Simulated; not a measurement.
# Relaxing Al3Te

Method: DFT PBE, scalar-relativistic, plane waves, PAW. Cutoff 420 eV, Γ-centred k mesh, Gaussian smearing, no spin polarisation in the final step.

This is the end of a relaxation of cell and atoms.

```yaml
crystal:
  lattice:
    - [-2.06021, 2.06021, 5.02815]
    - [2.06021, -2.06021, 5.02815]
    - [2.06021, 2.06021, -5.02815]
  atoms:
    - { symbol: Al, position: [0.50000, 0.50000, 0.00000] }
    - { symbol: Al, position: [0.25000, 0.75000, 0.50000] }
    - { symbol: Al, position: [0.75000, 0.25000, 0.50000] }
    - { symbol: Te, position: [0.00000, 0.00000, 0.00000] }
```

The zero of energy is the elements' standard structures at the same level; no fitted shifts are applied.

**Question.** What space group does it have?

**Answer.** I4/mmm (No. 139). Conventional cell: a = 4.120 Å, c = 10.056 Å. Al on Wyckoff site b (1 atom of the primitive cell) is coordinated by 4 Te at 2.91 Å and 8 Al at 3.25 Å; Al on Wyckoff site d (2 atoms of the primitive cell) has 4 Al at 2.91 Å, 4 Al at 3.25 Å and 4 Te at 3.25 Å; around Te lie 4 Al at 2.91 Å and 8 Al at 3.25 Å.

**Question.** How far does it lie from the elements in energy?

**Answer.** 0.22 eV/atom.

**Question.** Is it a metal?

**Answer.** Yes, bands cross the Fermi level on the 16×16×16 mesh.

The final run used a 16×16×16 mesh on its 4-atom cell and 0.10 eV smearing. The k mesh leaves about 4 meV/atom of noise in metals. Spin–orbit coupling is left out. The cell came from a trial start, so Al3Te may not exist in this structure.

Cost: 5 timed runs behind this took 1.9 s to 3.4 min of wall time each (median 10 s), on one thread (processor not recorded). Of these: PBE single point, 3 s; PBE cell relaxation (2 runs), 19 s to 3.4 min each. The times give a sense of scale, and aren't a controlled comparison. The program was a development build.
